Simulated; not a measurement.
Method: DFT PBE, scalar-relativistic, plane waves, PAW, and for the lanthanide a 4f-in-core norm-conserving potential. Settings: cutoff 630 eV, Γ-centred meshes spaced at most about 0.3 Å⁻¹, and about 0.25 Å⁻¹ or finer for metals (2π included), Gaussian smearing. No spin polarisation.

Each guess is relaxed in cell and atoms at zero pressure, on a coarse mesh first where it starts far from rest and then on a converged one. The steps can't lower the symmetry of the start, but it can rise. Energies are static (0 K, no zero-point motion).

Two unrelaxed guesses for Dy₄Au:

A.

```yaml
crystal:
  lattice:
    - [0.00000, 4.34639, 4.34639]
    - [4.34639, 0.00000, 4.34639]
    - [4.34639, 4.34639, 0.00000]
  atoms:
    - { symbol: Dy, position: [0.88000, 0.88000, 0.36000] }
    - { symbol: Dy, position: [0.88000, 0.36000, 0.88000] }
    - { symbol: Dy, position: [0.36000, 0.88000, 0.88000] }
    - { symbol: Dy, position: [0.88000, 0.88000, 0.88000] }
    - { symbol: Au, position: [0.00000, 0.00000, 0.00000] }
```

B.

```yaml
crystal:
  lattice:
    - [-3.27747, 3.27747, 3.27747]
    - [3.27747, -3.27747, 3.27747]
    - [3.27747, 3.27747, -3.27747]
  atoms:
    - { symbol: Dy, position: [0.50000, 0.50000, 0.50000] }
    - { symbol: Dy, position: [0.00000, 0.00000, 0.50000] }
    - { symbol: Dy, position: [0.00000, 0.50000, 0.00000] }
    - { symbol: Dy, position: [0.50000, 0.00000, 0.00000] }
    - { symbol: Au, position: [0.00000, 0.00000, 0.00000] }
```

**Question.** Where do they end, and which end is lower?

**Answer.** B ends lower, by 1.09 eV/atom. A: F-43m at 32.8 Å³/atom → F-43m at 70.3 Å³/atom; B: Im-3m at 28.2 Å³/atom → Im-3m at 32.4 Å³/atom. Counting all near atoms (those within 1.25 times the shortest distance at each site; a plus sign parts nearer from farther groups), the end of A has Dy 1+3, Au 4 and the end of B has Dy 2+6, Au 8. End of A. Conventional cell: a = 11.203 Å. Dy is surrounded by 1 Au at 2.76 Å and 3 Dy at 3.42 Å; around Au lie 4 Dy at 2.76 Å. End of B. Conventional cell: a = 6.865 Å. Dy is surrounded by 2 Au at 2.97 Å and 6 Dy at 3.43 Å; around Au lie 8 Dy at 2.97 Å.

Ends held by symmetry can be saddle points. Even the lowest of the cells shown lies +0.10 eV/atom against the elements. These runs have no spin–orbit coupling, which can matter for Au. Some types were kept out of the candidates beforehand, so the set may lack a known form.

The lanthanide is trivalent by construction, without f bands, f moments or other valences. The reference runs of the other elements, and any phases without the lanthanide, used 420 eV, which shifts energies against them by under 10 meV/atom. The lanthanide's reference is the lowest of its hcp, dhcp and fcc cells.
